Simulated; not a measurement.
Theory: DFT PBE, scalar-relativistic, plane waves, PAW. All cells share a 420 eV cutoff and Γ-centred k meshes spaced at most about 0.3 Å⁻¹ (2π included). Collinear spin in cells that started with moments and kept them past the coarse steps, no spin elsewhere.

Temperature and zero-point effects are left out. All come from trial cells, and lower structures may exist.

**Question.** Order these relaxed structures of MgMnC6N6 by energy, lowest first, with the energy over the lowest of them.
1.

```cif
data_structure
_symmetry_space_group_name_H-M 'Fm-3m'
_symmetry_Int_Tables_number 225
_cell_length_a 10.6222
_cell_length_b 10.6222
_cell_length_c 10.6222
_cell_angle_alpha 90.000
_cell_angle_beta 90.000
_cell_angle_gamma 90.000
_cell_volume 1198.51
loop_
_atom_site_label
_atom_site_type_symbol
_atom_site_symmetry_multiplicity
_atom_site_Wyckoff_symbol
_atom_site_fract_x
_atom_site_fract_y
_atom_site_fract_z
_atom_site_occupancy
Mg1 Mg 4 b 0.50000 0.00000 0.00000 1
Mn1 Mn 4 a 0.00000 0.00000 0.00000 1
C1 C 24 e 0.18587 0.00000 0.00000 1
N1 N 24 e 0.29551 0.00000 0.00000 1
```

2.

```cif
data_structure
_symmetry_space_group_name_H-M 'Fm-3m'
_symmetry_Int_Tables_number 225
_cell_length_a 10.7765
_cell_length_b 10.7765
_cell_length_c 10.7765
_cell_angle_alpha 90.000
_cell_angle_beta 90.000
_cell_angle_gamma 90.000
_cell_volume 1251.49
loop_
_atom_site_label
_atom_site_type_symbol
_atom_site_symmetry_multiplicity
_atom_site_Wyckoff_symbol
_atom_site_fract_x
_atom_site_fract_y
_atom_site_fract_z
_atom_site_occupancy
Mg1 Mg 4 a 0.00000 0.00000 0.00000 1
Mn1 Mn 4 b 0.50000 0.00000 0.00000 1
C1 C 24 e 0.21318 0.00000 0.00000 1
N1 N 24 e 0.32190 0.00000 0.00000 1
```

**Answer.** 1 (0 meV/atom), 2 (178 meV/atom). Forms: 1 Fm-3m, moments up to 2.3 μB; 2 Fm-3m, moments up to 2.3 μB. Even the lowest lies +0.20 eV/atom against the elements.

Another magnetic order may lie lower. Cells relaxed within their symmetry can be saddle points. Some types were kept out of the candidates beforehand, so the set may lack a known form.

Timing: of two of the runs behind this (PBE cell relaxation; inputs of 14 atoms), the shorter took 46 s of wall time and the longer 61 s, on one thread of AMD EPYC 9R45 (Zen 5) or Intel Xeon 6975P-C (Granite Rapids). Launch command: `dft run input.yaml --threads 1 --pin off --max-ram 2560MiB --backend cpu --events-out ev --progress --plain --runs-dir out`. The hosts were shared with other jobs. The program was a development build.
